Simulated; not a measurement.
## Two states of HfVF6

```xyz
8
Lattice="-0.0025 3.9314 3.9277 3.9303 0.0018 3.9234 3.9307 3.9275 0.0014" Properties=species:S:1:pos:R:3 pbc="T T T"
F     4.0099    3.8739    2.1236
F     3.8421    3.9691    6.0116
F     1.8855    3.9844    3.9886
F     5.9431    3.9360    3.9738
F     4.0497    1.9742    3.8083
F     3.8996    5.8447    3.9058
V     4.0516    3.8583    4.1632
Hf    3.9229    3.9456    0.0633
```

Single point with r2SCAN. Cutoff 500 eV, PAW datasets, 4×4×4 (shifted by 0.5, 0.5, 0.5 steps) k mesh, cold filling (width 0.2191 eV).

State A: V7 up (collinear spin). State B: no moments (no spin polarisation).

Task: Which state is lower, and how do they differ?

Result: State A is lower by 328.3 meV an atom at zero smearing; in free energy at this smearing B lies +323.4 meV an atom from A.

```tsv
state	free energy (meV/atom)	largest moment in a small sphere (μB)	net moment (μB/cell)	gap on mesh (eV)	pressure (GPa)	largest force (eV/Å)
A	0.0	2.03	3.00	1.84	12.7	3.89
B	323.4	0.00	0.00	metal	11.0	3.82
```

Origin: a strained cell with displaced atoms, so it need not be a known compound. Caveats: an odd or shifted mesh can miss the band edges, so this level's true gap may be smaller; atoms or cell far from equilibrium; wide smearing; odd electron count without spin polarisation, so a magnetic state may lie lower; the Fermi level lies in a narrow band between gaps, which spin or distortion may split; correlation that this level lacks may open a gap in such a compound; the k mesh is coarse if the cell is a metal.

Of two timed runs behind this (inputs of 8 atoms), the shorter took 2.2 min of wall time and the longer 2.8 min, on one thread (processor not recorded). The program was a development build.
